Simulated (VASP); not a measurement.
**TlB in VASP: the effect of target pressure**

Crystal: TlB.

```
Tl B
1.0
     0.00000    2.91228    2.91228
     2.91228    0.00000    2.91228
     2.91228    2.91228    0.00000
Tl B
1 1
Cartesian
  4.3684 4.3684 4.3684
  0.0000 0.0000 0.0000
```

The cell was built by a generator and needn't be a form met in nature.

Alike in all runs:

- Program: VASP 6.6.1
- Task: relaxation of cell and atoms
- Functional: PBE
- Potentials or basis: VASP PAW PBE potentials, release 64 (Tl_d, B)
- Cutoff: 600 eV
- k mesh: 8 × 8 × 8
- Occupations: fermi-dirac, width 0.05 eV
- Spin: no spin polarisation

Each run relaxes the cell or the atoms first.

```csv
target pressure,target pressure,relaxed volume (Å³/atom)
2 GPa,2 GPa,19.94
5 GPa,5 GPa,?
10 GPa,10 GPa,18.06
20 GPa,20 GPa,16.62
30 GPa,30 GPa,15.61
```

**Question.** What does the run with target pressure 5 GPa give?

**Answer.** Relaxed volume 19.05 Å³/atom.

Worked out: In Murnaghan's law V^(-B') rises as a straight line in P. The other rows fit best with B' = 4.2, V0 = 20.60 Å³/atom and B0 = 57 GPa, which gives 19.12 Å³/atom at 5 GPa, against the run's 19.05.

Caveats: the cell is relaxed towards a set pressure, so the enthalpy falls and the energy may rise; the volume moved by over 15 % at a fixed basis, so the end points are rough.

Time and hardware: 5 timed runs behind this (PBE cell relaxation; inputs of 2 atoms) needed 30 to 94 s of wall time each (median 50 s), on one MPI rank of Intel Xeon 6975P-C (Granite Rapids). Launch command: `mpirun -np 1 vasp_std > vasp.out`. The hosts were shared, so the times are rough.
